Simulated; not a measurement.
# CN on Nb(110), hollow start, 2x2 cell: work function, bands and core levels, part 2 of 5

What would XPS and UPS show for CN on Nb(110), hollow start, 2x2 cell?

DFT, PBE, plane-wave PAW, default files, scalar-relativistic.

So far, work function, upper face (eV): step 2 (the clean face) 4.48.

### Step 3. Relaxation

System of this step: Nb16CN. The cell holds 18 atoms: 1 N, 1 C and 16 Nb. Its edges and angles: a = 6.620 Å, b = 5.733 Å, c = 24.352 Å, α = 90.0°, β = 90.0°, γ = 54.7°. It derives from Nb. How the cell was made: adsorbate; added: CN; site: hollow; coverage 0.25 monolayer; cell: 2x2; on one face. Regions: ad, 2 atoms (1 N and 1 C); L1, 4 atoms (4 Nb); L2, 4 atoms (4 Nb); L3, 4 atoms (4 Nb); rest, 4 atoms (4 Nb). Vacuum lies along c.

The cut or typed positions aren't at rest, and spectra shift with geometry, so the relaxation comes first. 8 atoms are held to stand for the bulk. A dipole correction cancels the field between unlike faces.

File input.yaml:

```yaml
crystal:
  lattice:
    - [6.62, 0.0, 0.0]
    - [3.31, 4.6810468915, 0.0]
    - [0.0, 0.0, 24.3515703372]
  atoms:
    - { symbol: "N", position: [0.187656375, 0.125, 0.692011649] }
    - { symbol: C, position: [0.188232348, 0.125, 0.643554815] }
    - { symbol: Nb, position: [0.0, 0.0, 0.596329934] }
    - { symbol: Nb, position: [0.5, 0.0, 0.596329934] }
    - { symbol: Nb, position: [0.0, 0.5, 0.596329934] }
    - { symbol: Nb, position: [0.5, 0.5, 0.596329934] }
    - { symbol: Nb, position: [0.75, 0.5, 0.500216073] }
    - { symbol: Nb, position: [0.25, 0.5, 0.500216073] }
    - { symbol: Nb, position: [0.75, 0.0, 0.500216073] }
    - { symbol: Nb, position: [0.25, 0.0, 0.500216073] }
    - { symbol: Nb, position: [0.0, 0.0, 0.404102212] }
    - { symbol: Nb, position: [0.5, 0.0, 0.404102212] }
    - { symbol: Nb, position: [0.0, 0.5, 0.404102212] }
    - { symbol: Nb, position: [0.5, 0.5, 0.404102212] }
    - { symbol: Nb, position: [0.75, 0.5, 0.307988351] }
    - { symbol: Nb, position: [0.25, 0.5, 0.307988351] }
    - { symbol: Nb, position: [0.75, 0.0, 0.307988351] }
    - { symbol: Nb, position: [0.25, 0.0, 0.307988351] }
kpoints:
  mp_grid: { grid: [6, 6, 1] }
scf:
  occupations: { method: fermi_dirac, width: 0.05 }
  n_extra_bands: 14
hamiltonian:
  xc: pbe
  pseudopotentials: { kind: paw }
output:
  forces: true
  write_potential: true
  volumetric_format: []
efield:
  axis: 3
  dipole_correction: true
relax:
  f_tol: 0.03
  max_steps: 45
  constraints: [{ sites: [10, 11, 12, 13, 14, 15, 16, 17] }]
```

Command:

```bash
dft run input.yaml --threads 8 --pin off --max-ram 20480MiB --backend cpu --events-out ev --progress --plain --runs-dir out
```

Numbers of over 12 decimals in the logs are rounded to 6 here.

Output:

```text
[...]
Crystal: 18 atoms, lattice volume = 754.619 Å³
Basis set: ecut = 420 eV, 14785 PW (Γ), exchange–correlation on 90×80×360 points (8 copies of the dense FFT grid, shifted against one another)
Bands: 123, of which v1, the nominal top of the filled ones, is band 109 counted from 1 (108 counted from 0)
Symmetry: 1 space group operations
[...]
k-points: 20 of 36 (time reversal used)
[...]
SCF iter   1: F=—  HF=-73463.390259 eV  |F-HF|=—  |Δ(HF+E_count)|=         —  Δρ=1.29e-2  dr2=2.61e1  ethr=1.77e-3  p=-0.239 e·Å  D=-5.72e-2 V/Å  ΔV_dip=1.39 eV  dr2_dipole=3.89e0  V_vac-E_F(+/−)=6.17/4.78 eV  ⟨swp⟩=9.9  Hψ=12593  notcnv=0  defer=1
[...]
SCF iter   7: F=-73462.673925 eV  HF=-73462.673925 eV  |F-HF|=8.58e-8  |Δ(HF+E_count)|=   6.32e-6  Δρ=1.17e-5  dr2=1.68e-6  ethr=1.04e-8  p=-0.187 e·Å  D=-4.49e-2 V/Å  ΔV_dip=1.09 eV  dr2_dipole=1.05e-8  V_vac-E_F(+/−)=5.62/4.53 eV  ⟨swp⟩=13.6  Hψ=23175  notcnv=0
SCF 1 converged in 7 iterations: F = -73462.673925 eV  dr2 = 1.68e-6
[...]
relax step   1: F+E_penalty+E_count = -73462.67392509 eV  Δ(F+E_penalty+E_count) = +0.000e0 eV  max|allowed force component| = 3.299e0 eV/Å  Δτ_max = 0.0000 Å  (7 SCF iters, dr2 threshold 2.25e-5 eV, accepted)
[...]
SCF iter   6: F=-73463.303286 eV  HF=-73463.303291 eV  |F-HF|=5.36e-6  |Δ(HF+E_count)|=   4.32e-5  Δρ=3.82e-5  dr2=2.41e-5  ethr=4.61e-8  p=-0.204 e·Å  D=-4.88e-2 V/Å  ΔV_dip=1.19 eV  dr2_dipole=2.91e-6  V_vac-E_F(+/−)=5.73/4.54 eV  ⟨swp⟩=12.6  Hψ=26988  notcnv=0
SCF 2 converged in 6 iterations: F = -73463.303286 eV  dr2 = 2.41e-5
[...]
relax step   2: F+E_penalty+E_count = -73463.30328602 eV  Δ(F+E_penalty+E_count) = -6.294e-1 eV  max|allowed force component| = 2.012e0 eV/Å  Δτ_max = 0.1949 Å  (6 SCF iters, dr2 threshold 1.00e-4 eV, accepted)
[...]
SCF iter   6: F=-73463.475653 eV  HF=-73463.475658 eV  |F-HF|=5.22e-6  |Δ(HF+E_count)|=   1.93e-5  Δρ=3.12e-5  dr2=1.74e-5  ethr=4.61e-8  p=-0.228 e·Å  D=-5.47e-2 V/Å  ΔV_dip=1.33 eV  dr2_dipole=7.40e-10  V_vac-E_F(+/−)=5.87/4.53 eV  ⟨swp⟩=12.6  Hψ=25731  notcnv=0
SCF 3 converged in 6 iterations: F = -73463.475653 eV  dr2 = 1.74e-5
[...]
relax step   3: F+E_penalty+E_count = -73463.47565311 eV  Δ(F+E_penalty+E_count) = -1.724e-1 eV  max|allowed force component| = 1.596e0 eV/Å  Δτ_max = 0.1944 Å  (6 SCF iters, dr2 threshold 1.00e-4 eV, accepted)
[... from here on, the SCF cycles and remarks between the steps are left out ...]
relax step   4: F+E_penalty+E_count = -73463.55525009 eV  Δ(F+E_penalty+E_count) = -7.960e-2 eV  max|allowed force component| = 7.294e-1 eV/Å  Δτ_max = 0.2000 Å  (6 SCF iters, dr2 threshold 1.00e-4 eV, accepted)
relax step   5: F+E_penalty+E_count = -73463.56868066 eV  Δ(F+E_penalty+E_count) = -1.343e-2 eV  max|allowed force component| = 7.378e-1 eV/Å  Δτ_max = 0.0627 Å  (4 SCF iters, dr2 threshold 1.00e-4 eV, accepted)
relax step   6: F+E_penalty+E_count = -73463.62285835 eV  Δ(F+E_penalty+E_count) = -5.418e-2 eV  max|allowed force component| = 1.629e0 eV/Å  Δτ_max = 0.1952 Å  (5 SCF iters, dr2 threshold 1.00e-4 eV, accepted)
relax step   7: F+E_penalty+E_count = -73463.69093266 eV  Δ(F+E_penalty+E_count) = -6.807e-2 eV  max|allowed force component| = 2.377e0 eV/Å  Δτ_max = 0.1994 Å  (5 SCF iters, dr2 threshold 1.00e-4 eV, accepted)
relax step   8: F+E_penalty+E_count = -73463.84834561 eV  Δ(F+E_penalty+E_count) = -1.574e-1 eV  max|allowed force component| = 1.286e0 eV/Å  Δτ_max = 0.1948 Å  (5 SCF iters, dr2 threshold 1.00e-4 eV, accepted)
relax step   9: F+E_penalty+E_count = -73463.92659448 eV  Δ(F+E_penalty+E_count) = -7.825e-2 eV  max|allowed force component| = 4.713e-1 eV/Å  Δτ_max = 0.1951 Å  (6 SCF iters, dr2 threshold 1.00e-4 eV, accepted)
relax step  10: F+E_penalty+E_count = -73463.95543297 eV  Δ(F+E_penalty+E_count) = -2.884e-2 eV  max|allowed force component| = 3.382e-1 eV/Å  Δτ_max = 0.1443 Å  (6 SCF iters, dr2 threshold 2.98e-5 eV, accepted)
relax step  11: F+E_penalty+E_count = -73464.02221108 eV  Δ(F+E_penalty+E_count) = -6.678e-2 eV  max|allowed force component| = 3.638e-1 eV/Å  Δτ_max = 0.1489 Å  (6 SCF iters, dr2 threshold 1.54e-5 eV, accepted)
relax step  12: F+E_penalty+E_count = -73464.11088101 eV  Δ(F+E_penalty+E_count) = -8.867e-2 eV  max|allowed force component| = 9.153e-1 eV/Å  Δτ_max = 0.1953 Å  (5 SCF iters, dr2 threshold 6.81e-5 eV, accepted)
relax step  13: F+E_penalty+E_count = -73464.19334139 eV  Δ(F+E_penalty+E_count) = -8.246e-2 eV  max|allowed force component| = 1.375e0 eV/Å  Δτ_max = 0.1963 Å  (5 SCF iters, dr2 threshold 1.00e-4 eV, accepted)
relax step  14: F+E_penalty+E_count = -73464.25275649 eV  Δ(F+E_penalty+E_count) = -5.942e-2 eV  max|allowed force component| = 1.615e0 eV/Å  Δτ_max = 0.2000 Å  (6 SCF iters, dr2 threshold 1.00e-4 eV, accepted)
relax step  15: F+E_penalty+E_count = -73464.33124652 eV  Δ(F+E_penalty+E_count) = -7.849e-2 eV  max|allowed force component| = 8.552e-1 eV/Å  Δτ_max = 0.0736 Å  (6 SCF iters, dr2 threshold 1.00e-4 eV, accepted)
relax step  16: F+E_penalty+E_count = -73464.33718997 eV  Δ(F+E_penalty+E_count) = -5.943e-3 eV  max|allowed force component| = 4.760e-1 eV/Å  Δτ_max = 0.2000 Å  (5 SCF iters, dr2 threshold 1.00e-4 eV, accepted)
relax step  17: F+E_penalty+E_count = -73464.37569812 eV  Δ(F+E_penalty+E_count) = -3.851e-2 eV  max|allowed force component| = 2.395e-1 eV/Å  Δτ_max = 0.0922 Å  (5 SCF iters, dr2 threshold 6.35e-5 eV, accepted)
relax step  18: F+E_penalty+E_count = -73464.34931025 eV  Δ(F+E_penalty+E_count) = +2.639e-2 eV  max|allowed force component| = 2.412e-1 eV/Å  Δτ_max = 0.1730 Å  (6 SCF iters, dr2 threshold 1.45e-5 eV, rejected (line search))
relax step  19: F+E_penalty+E_count = -73464.38506786 eV  Δ(F+E_penalty+E_count) = -9.370e-3 eV  max|allowed force component| = 5.740e-2 eV/Å  Δτ_max = 0.0394 Å  (8 SCF iters, accepted)
relax step  20: F+E_penalty+E_count = -73464.38209165 eV  Δ(F+E_penalty+E_count) = +2.976e-3 eV  max|allowed force component| = 2.300e-1 eV/Å  Δτ_max = 0.0677 Å  (8 SCF iters, rejected (line search))
SCF iter   1: F=—  HF=-73464.392685 eV  |F-HF|=—  |Δ(HF+E_count)|=         —  Δρ=2.22e-3  dr2=2.34e-2  ethr=9.70e-5  p=-0.097 e·Å  D=-2.31e-2 V/Å  ΔV_dip=0.56 eV  dr2_dipole=2.15e-3  V_vac-E_F(+/−)=5.10/4.53 eV  ⟨swp⟩=3.0  Hψ=5347  notcnv=0  defer=14
[...]
SCF iter   7: F=-73464.387244 eV  HF=-73464.387244 eV  |F-HF|=3.03e-8  |Δ(HF+E_count)|=   2.38e-7  Δρ=1.58e-6  dr2=3.42e-8  ethr=4.61e-11  p=-0.093 e·Å  D=-2.22e-2 V/Å  ΔV_dip=0.54 eV  dr2_dipole=1.87e-9  V_vac-E_F(+/−)=5.08/4.53 eV  ⟨swp⟩=11.0  Hψ=19978  notcnv=0
SCF 21 converged in 7 iterations: F = -73464.387244 eV  dr2 = 3.42e-8
relax step  21: F+E_penalty+E_count = -73464.38724409 eV  Δ(F+E_penalty+E_count) = -2.176e-3 eV  max|allowed force component| = 1.983e-2 eV/Å  Δτ_max = 0.0326 Å  (7 SCF iters, accepted)
NSCF: frozen V_eff on 20 k-points
[...]
SCF converged after 7 iterations
Free energy (F): -73464.387244 eV
[...]
Internal energy: -73464.224465 eV  (E = F + TS)
E sigma→0 (E₀):  -73464.305855 eV
Entropy (-TS):   -0.162779 eV (-9.043 meV/atom)
Fermi energy:    4.236319 eV
Dipole field:    D = -0.022212 V/Å  (p = -0.092630 e·Å, saw-weighted, corrected)
Work function:   Φ+ = 5.0749 eV   Φ− = 4.5338 eV
[...]
--- Forces (eV/Å), atoms counted from 1 ---
  atom   1  N      0.00170773    -0.01104860    -0.00413410
  atom   2  C     -0.01983465     0.00260882     0.00122319
  atom   3  Nb    -0.01006457     0.01153397     0.01501107
  atom   4  Nb     0.00093749    -0.00215812    -0.00256457
  atom   5  Nb     0.00721359     0.00093614     0.00156802
  atom   6  Nb    -0.00039333    -0.00101492    -0.00136413
  atom   7  Nb    -0.00823609    -0.00756742    -0.00509959
  atom   8  Nb     0.01191625    -0.00783845    -0.00428010
  atom   9  Nb     0.00190102    -0.00514480     0.00097970
  atom  10  Nb    -0.00357963     0.00192253    -0.00016840
  atom  11  Nb     0.03771720     0.01644676    -0.43722249
  atom  12  Nb     0.00549004    -0.06068293    -0.43555065
  atom  13  Nb    -0.01614183    -0.01821622    -0.27700063
  atom  14  Nb     0.00857848     0.07946418    -0.34475691
  atom  15  Nb    -0.02061804    -0.00672189     0.33651554
  atom  16  Nb     0.03584178    -0.00198948     0.34293695
  atom  17  Nb    -0.01536494    -0.01405042     0.39664673
  atom  18  Nb    -0.01709244     0.02346387     0.41723298
  max |Σ_I F_I| component: 5.70e-5 eV/Å
--- Band table (eV; the first three rows and the last of 20) ---
  k-point 0: bands = [... 105 lower, 4.4141, 4.4906, 4.6151, 4.6672, 4.9059, 5.1085, 5.1888, 5.7063, ... 10 higher]
  k-point 1: bands = [... 105 lower, 4.4286, 4.4977, 4.5070, 4.5859, 4.6834, 4.7826, 4.9371, 5.1732, ... 10 higher]
  k-point 2: bands = [... 105 lower, 4.1686, 4.1795, 4.2355, 4.3249, 4.4260, 4.5202, 4.5563, 4.6103, ... 10 higher]
  k-point 19: bands = [... 105 lower, 3.7893, 3.8907, 3.9223, 3.9609, 4.0222, 4.2833, 4.4245, 4.4664, ... 10 higher]
--- Relaxed structure (21 steps of the walk, 19 accepted, 0 SCFs on fresh bases) ---
  F+E_penalty+E_count = -73464.38724409 eV   max|allowed force component| = 1.983e-2 eV/Å
  atoms:
    - { symbol: N, position: [0.036841, 0.179576, 0.667259] }
    - { symbol: C, position: [0.252418, 0.068991, 0.649605] }
    - { symbol: Nb, position: [-0.021224, 0.00188399, 0.596834] }
    - { symbol: Nb, position: [0.521963, -0.0094102, 0.593149] }
    - { symbol: Nb, position: [0.00651018, 0.485910, 0.598134] }
    - { symbol: Nb, position: [0.486643, 0.516214, 0.592220] }
    - { symbol: Nb, position: [0.747940, 0.498717, 0.500811] }
    - { symbol: Nb, position: [0.250212, 0.500108, 0.500820] }
    - { symbol: Nb, position: [0.752519, -9.342175194269406e-5, 0.497005] }
    - { symbol: Nb, position: [0.248401, 0.0012453, 0.500579] }
    - { symbol: Nb, position: [0.0, 0.0, 0.404102] }
    - { symbol: Nb, position: [0.5, 0.0, 0.404102] }
    - { symbol: Nb, position: [0.0, 0.5, 0.404102] }
    - { symbol: Nb, position: [0.500000, 0.5, 0.404102] }
    - { symbol: Nb, position: [0.75, 0.5, 0.307988] }
    - { symbol: Nb, position: [0.25, 0.5, 0.307988] }
    - { symbol: Nb, position: [0.750000, 0.0, 0.307988] }
    - { symbol: Nb, position: [0.25, 0.0, 0.307988] }
```

The job ended after 11 min (8 threads of Arm Neoverse V1, shared host; peak memory 4.1 GiB).

This run has no spin polarisation although its electron count is odd.

Step by step:

```tsv
step	energy less that of the first step (eV)	largest force component (eV/Å)
1	0.0000	3.2991
2	-0.6294	2.0122
3	-0.8017	1.5959
4	-0.8813	0.7294
5	-0.8948	0.7378
6	-0.9489	1.6289
7	-1.0170	2.3771
8	-1.1744	1.2864
9	-1.2527	0.4713
10	-1.2815	0.3382
11	-1.3483	0.3638
12	-1.4370	0.9153
13	-1.5194	1.3745
14	-1.5788	1.6154
15	-1.6573	0.8552
16	-1.6633	0.4760
17	-1.7018	0.2395
18	-1.6754	0.2412
19	-1.7111	0.0574
20	-1.7082	0.2300
21	-1.7133	0.0198
```

Relaxation steps 18, 20 were tried and not accepted.

The atoms that moved most (Å):

```tsv
atom	dx	dy	dz	length
N1	-0.818	0.255	-0.603	1.048
C2	0.240	-0.262	0.147	0.384
Nb4	0.114	-0.044	-0.077	0.145
Nb3	-0.134	0.009	0.012	0.135
Nb6	-0.035	0.076	-0.100	0.130
Nb9	0.016	0.000	-0.078	0.080
Nb5	-0.004	-0.066	0.044	0.079
Nb7	-0.018	-0.006	0.014	0.024
```

Numbers from this step:

| Quantity | Value |
| --- | --- |
| free energy | -73464.3872 eV |
| energy at zero smearing | -73464.3059 eV |
| smearing term TS | 0.1628 eV |
| Fermi energy | 4.236 eV |
| symmetry operations | 1 |
| work function, upper face | 5.075 eV |
| work function, lower face | 4.533 eV |

The relaxation ends 95 meV an atom lower, with a largest force component of 0.020 eV/Å on the free atoms. Between step 2 and this run (18 atoms) the value for the work function, upper face moves from 4.48 eV to 5.08 eV (+13 %).

### Step 4. Bands by layer

This is the main run. States are solved along the surface zone's path and weighed by where they lie along the normal, since photoemission sees the top layers. The cell holds 4 small cells, so the bands are unfolded.

File input.yaml:

```yaml
crystal:
  lattice:
    - [6.62, 0.0, 0.0]
    - [3.31, 4.6810468915, 0.0]
    - [0.0, 0.0, 24.3515703372]
  atoms:
    - { symbol: "N", position: [0.0368409054, 0.1795755518, 0.6672593766] }
    - { symbol: C, position: [0.2524183249, 0.068991079, 0.6496045776] }
    - { symbol: Nb, position: [-0.021223715, 0.001883992, 0.5968344548] }
    - { symbol: Nb, position: [0.5219628416, -0.0094102008, 0.5931486424] }
    - { symbol: Nb, position: [0.0065101826, 0.4859098212, 0.5981342702] }
    - { symbol: Nb, position: [0.4866433458, 0.5162145, 0.5922200392] }
    - { symbol: Nb, position: [0.7479397485, 0.4987172071, 0.5008107254] }
    - { symbol: Nb, position: [0.2502121969, 0.5001079602, 0.5008196406] }
    - { symbol: Nb, position: [0.7525185625, -9.34218e-05, 0.4970053481] }
    - { symbol: Nb, position: [0.2484014237, 0.0012453011, 0.5005788132] }
    - { symbol: Nb, position: [0.0, 0.0, 0.404102212] }
    - { symbol: Nb, position: [0.5, 0.0, 0.404102212] }
    - { symbol: Nb, position: [0.0, 0.5, 0.404102212] }
    - { symbol: Nb, position: [0.5, 0.5, 0.404102212] }
    - { symbol: Nb, position: [0.75, 0.5, 0.307988351] }
    - { symbol: Nb, position: [0.25, 0.5, 0.307988351] }
    - { symbol: Nb, position: [0.75, 0.0, 0.307988351] }
    - { symbol: Nb, position: [0.25, 0.0, 0.307988351] }
kpoints:
  mp_grid: { grid: [8, 8, 1] }
scf:
  occupations: { method: fermi_dirac, width: 0.05 }
  n_extra_bands: 20
hamiltonian:
  xc: pbe
  pseudopotentials: { kind: paw }
output:
  forces: true
  write_potential: true
  volumetric_format: []
  dos:
    projected:
      site_lists:
        adsorbate: [0, 1]
        layer_1: [2, 3, 4, 5]
        layer_2: [6, 7, 8, 9]
        layer_3: [10, 11, 12, 13]
        other_layers: [14, 15, 16, 17]
    de: 0.05
    e_range: [-30, 12]
    method: { smearing: { sigma: 0.15, scheme: gaussian } }
  eigenstates:
    kpoints:
      - [0.0, 0.0, 0.0]
      - [-0.125, 0.0, 0.0]
      - [-0.25, 0.0, 0.0]
      - [-0.375, 0.0, 0.0]
      - [0.5, 0.0, 0.0]
      - [0.375, 0.0, 0.0]
      # [... 26 more points ...]
      - [-0.14285714, 0.14285714, 0.0]
      - [-0.07142857, 0.07142857, 0.0]
    e_range: [-8.0, 4.0]
    unfold:
      supercell_matrix: [[2, 0, 0], [0, 2, 0], [0, 0, 1]]
      layers:
        axis: 3
        edges: [0.143728, 0.428221, 0.428321, 0.568858, 0.568958, 0.831518]
efield:
  axis: 3
  dipole_correction: true
```

Output:

```text
[...]
Crystal: 18 atoms, lattice volume = 754.619 Å³
Basis set: ecut = 420 eV, 14785 PW (Γ), exchange–correlation on 90×80×360 points (8 copies of the dense FFT grid, shifted against one another)
Bands: 129, of which v1, the nominal top of the filled ones, is band 109 counted from 1 (108 counted from 0)
Symmetry: 1 space group operations
[...]
k-points: 34 of 64 (time reversal used)
[...]
SCF iter   1: F=—  HF=-73464.898030 eV  |F-HF|=—  |Δ(HF+E_count)|=         —  Δρ=1.13e-2  dr2=1.82e1  ethr=1.77e-3  p=-0.140 e·Å  D=-3.37e-2 V/Å  ΔV_dip=0.82 eV  dr2_dipole=1.32e0  V_vac-E_F(+/−)=5.64/4.82 eV  ⟨swp⟩=8.9  Hψ=21074  notcnv=0  defer=46
[...]
SCF iter   9: F=-73464.351368 eV  HF=-73464.351368 eV  |F-HF|=1.19e-8  |Δ(HF+E_count)|=   1.25e-7  Δρ=8.69e-7  dr2=1.36e-8  ethr=4.61e-11  p=-0.091 e·Å  D=-2.18e-2 V/Å  ΔV_dip=0.53 eV  dr2_dipole=3.56e-10  V_vac-E_F(+/−)=5.07/4.54 eV  ⟨swp⟩=10.1  Hψ=31094  notcnv=0
SCF 1 converged in 9 iterations: F = -73464.351368 eV  dr2 = 1.36e-8
[...]
efield: sawtooth ramp at fractional position 0.9376 (kept from the solve that this one continues, or follows in the run), width 0.1000; the density the first Hamiltonian is built on has a dipole p = -0.091 e·Å; the dipole correction subtracts the counter field D = -2.18e-2 V/Å, which shifts the + side's vacuum level by +0.53 eV against the − side's; the planar-averaged density in the ramp window peaks in size at 5.4e-6 e/Å³
[...]
SCF converged after 9 iterations
Free energy (F): -73464.351368 eV
[...]
Internal energy: -73464.176156 eV  (E = F + TS)
E sigma→0 (E₀):  -73464.263762 eV
Entropy (-TS):   -0.175212 eV (-9.734 meV/atom)
Fermi energy:    4.246513 eV
Dipole field:    D = -0.021747 V/Å  (p = -0.090693 e·Å, saw-weighted, corrected)
Work function:   Φ+ = 5.0667 eV   Φ− = 4.5371 eV
[...]
--- Forces (eV/Å), atoms counted from 1 ---
  atom   1  N     -0.00432259    -0.00461019    -0.00381802
  atom   2  C     -0.02130007    -0.00475001    -0.00276859
  atom   3  Nb    -0.03101624     0.02037547     0.03928344
  atom   4  Nb     0.03995168     0.01485083     0.01550614
  atom   5  Nb    -0.00013566    -0.00066723    -0.00371596
  atom   6  Nb    -0.00324701    -0.02516397    -0.01613974
  atom   7  Nb    -0.01169985    -0.01370007     0.00169085
  atom   8  Nb     0.01893827    -0.00919526     0.01599451
  atom   9  Nb     0.00634328    -0.01270785    -0.01686526
  atom  10  Nb    -0.01317492     0.02637971    -0.02739130
  atom  11  Nb     0.03984345     0.01342244    -0.41991610
  atom  12  Nb    -0.00228088    -0.06055461    -0.42443016
  atom  13  Nb    -0.00652835    -0.02387801    -0.27662479
  atom  14  Nb     0.01018577     0.07769872    -0.34599025
  atom  15  Nb    -0.02154934    -0.00901779     0.33510169
  atom  16  Nb     0.02670725    -0.01302343     0.34277849
  atom  17  Nb    -0.01165565    -0.01209881     0.38954462
  atom  18  Nb    -0.01504910     0.03661775     0.39782681
  max |Σ_I F_I| component: 6.64e-5 eV/Å
--- Band table (eV; the first three rows and the last of 34) ---
  k-point 0: bands = [... 105 lower, 4.4206, 4.4964, 4.6227, 4.6749, 4.9128, 5.1149, 5.1949, 5.7117, ... 16 higher]
  k-point 1: bands = [... 105 lower, 4.4555, 4.4660, 4.5791, 4.5891, 4.8125, 4.8930, 5.0527, 5.3807, ... 16 higher]
  k-point 2: bands = [... 105 lower, 4.2443, 4.3076, 4.4313, 4.4658, 4.5861, 4.6129, 4.7655, 4.8749, ... 16 higher]
  k-point 33: bands = [... 105 lower, 3.7958, 3.8971, 3.9295, 3.9671, 4.0274, 4.2886, 4.4338, 4.4759, ... 16 higher]
```

Run time: 3.6 min. Hardware: 8 threads; peak memory 6 GiB.

Numbers from this step:

```yaml
free_energy: -73464.3514 eV
energy_at_zero_smearing: -73464.2638 eV
smearing_term_ts: 0.1752 eV
fermi_energy: 4.247 eV
share_of_occupied_states_in_no_projected_shell: 0.008 of the occupied states in the window
dos_at_the_fermi_level: 21.31 states/eV/cell
work_function_upper_face: 5.067 eV
work_function_lower_face: 4.537 eV
```

[end of part 2 of 5]

[Logs are printed without paths, hosts, clocks, repeated set-up lines and the standing remarks that a program may print on its own settings, such as how far it seeks lower states.]

[Hosts, paths, dates, database ids (printed as entryN), source tags and the programs' standing remarks are cut or masked in the printed files.]

[Maps of the electrostatic potential energy from the program leave out the sawtooth potential of an applied field or a dipole correction, so their vacuum need not be flat; work functions include it.]
